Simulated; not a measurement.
All numbers below come from DFT PBE, scalar-relativistic, plane waves, PAW. Settings: cutoff 420 eV, Γ-centred meshes spaced at most about 0.3 Å⁻¹, and about 0.25 Å⁻¹ or finer for metals (2π included), Gaussian smearing. No spin polarisation.

All energies are static (0 K, no zero-point motion).

Question: Order these relaxed structures of AlBSb3P2 by energy, lowest first, with the energy over the lowest of them.
1.

```cif
data_structure
_symmetry_space_group_name_H-M 'P3m1'
_symmetry_Int_Tables_number 156
_cell_length_a 3.2856
_cell_length_b 3.2856
_cell_length_c 16.9359
_cell_angle_alpha 90.000
_cell_angle_beta 90.000
_cell_angle_gamma 120.000
_cell_volume 158.33
loop_
_atom_site_label
_atom_site_type_symbol
_atom_site_symmetry_multiplicity
_atom_site_Wyckoff_symbol
_atom_site_fract_x
_atom_site_fract_y
_atom_site_fract_z
_atom_site_occupancy
Al1 Al 1 b 0.33333 0.66667 0.08188 1
B1 B 1 a 0.00000 0.00000 0.44756 1
Sb1 Sb 1 c 0.66667 0.33333 0.68556 1
Sb2 Sb 1 b 0.33333 0.66667 0.85435 1
Sb3 Sb 1 c 0.66667 0.33333 0.21678 1
P1 P 1 a 0.00000 0.00000 0.99520 1
P2 P 1 b 0.33333 0.66667 0.44766 1
```

2.

```cif
data_structure
_symmetry_space_group_name_H-M 'P3m1'
_symmetry_Int_Tables_number 156
_cell_length_a 3.3595
_cell_length_b 3.3595
_cell_length_c 15.2023
_cell_angle_alpha 90.000
_cell_angle_beta 90.000
_cell_angle_gamma 120.000
_cell_volume 148.59
loop_
_atom_site_label
_atom_site_type_symbol
_atom_site_symmetry_multiplicity
_atom_site_Wyckoff_symbol
_atom_site_fract_x
_atom_site_fract_y
_atom_site_fract_z
_atom_site_occupancy
Al1 Al 1 a 0.00000 0.00000 0.05667 1
B1 B 1 b 0.33333 0.66667 0.25681 1
Sb1 Sb 1 c 0.66667 0.33333 0.49717 1
Sb2 Sb 1 b 0.33333 0.66667 0.90506 1
Sb3 Sb 1 a 0.00000 0.00000 0.71635 1
P1 P 1 b 0.33333 0.66667 0.38722 1
P2 P 1 a 0.00000 0.00000 0.21672 1
```

3.

```cif
data_structure
_symmetry_space_group_name_H-M 'Pmm2'
_symmetry_Int_Tables_number 25
_cell_length_a 3.3952
_cell_length_b 3.4402
_cell_length_c 13.5281
_cell_angle_alpha 90.000
_cell_angle_beta 90.000
_cell_angle_gamma 90.000
_cell_volume 158.01
loop_
_atom_site_label
_atom_site_type_symbol
_atom_site_symmetry_multiplicity
_atom_site_Wyckoff_symbol
_atom_site_fract_x
_atom_site_fract_y
_atom_site_fract_z
_atom_site_occupancy
Al1 Al 1 a 0.00000 0.00000 0.01520 1
B1 B 1 d 0.50000 0.50000 0.21286 1
Sb1 Sb 1 a 0.00000 0.00000 0.43623 1
Sb2 Sb 1 d 0.50000 0.50000 0.61311 1
Sb3 Sb 1 b 0.00000 0.50000 0.85873 1
P1 P 1 b 0.00000 0.50000 0.29374 1
P2 P 1 c 0.50000 0.00000 0.13213 1
```

Answer: 3 (0 meV/atom), 1 (75 meV/atom), 2 (110 meV/atom). Forms: cell 3 Pmm2; cell 1 P3m1; cell 2 P3m1. Counting Al, B or Sb atoms around P (for each partner element, those within 1.25 times its shortest distance or 1.15 times the sum of covalent radii, where it is the nearest in units of that sum or under 1.3; a plus sign parts groups by distance over the sum of covalent radii; a slash parts the counts of unlike sites): cell 3 has P 4; cell 1 has P 3/3+3; cell 2 has P 4. All come from invented guesses. The lowest form computed isn't among them: it has space group Amm2 (No. 38), 22.4 Å³/atom and lies 35 meV/atom below the best shown. Even the lowest of the cells shown lies +0.09 eV/atom against the elements.

No dispersion correction is applied, so the spacing and binding between layers, chains or molecules are poorly described (Pmm2, P3m1 at 22.6 Å³/atom, P3m1 at 21.2 Å³/atom), and this can change margins and order among such cells. Spin–orbit coupling, which can matter for Sb, is left out. In Pmm2, P3m1 at 22.6 Å³/atom, P3m1 at 21.2 Å³/atom an odd number of electrons in the primitive cell allows no gap without spin; a larger cell or a magnetic state could open one. Cells relaxed within their symmetry can be saddle points. Some structure types and database cells were kept out of the candidates from the start, so a known form may be missing.
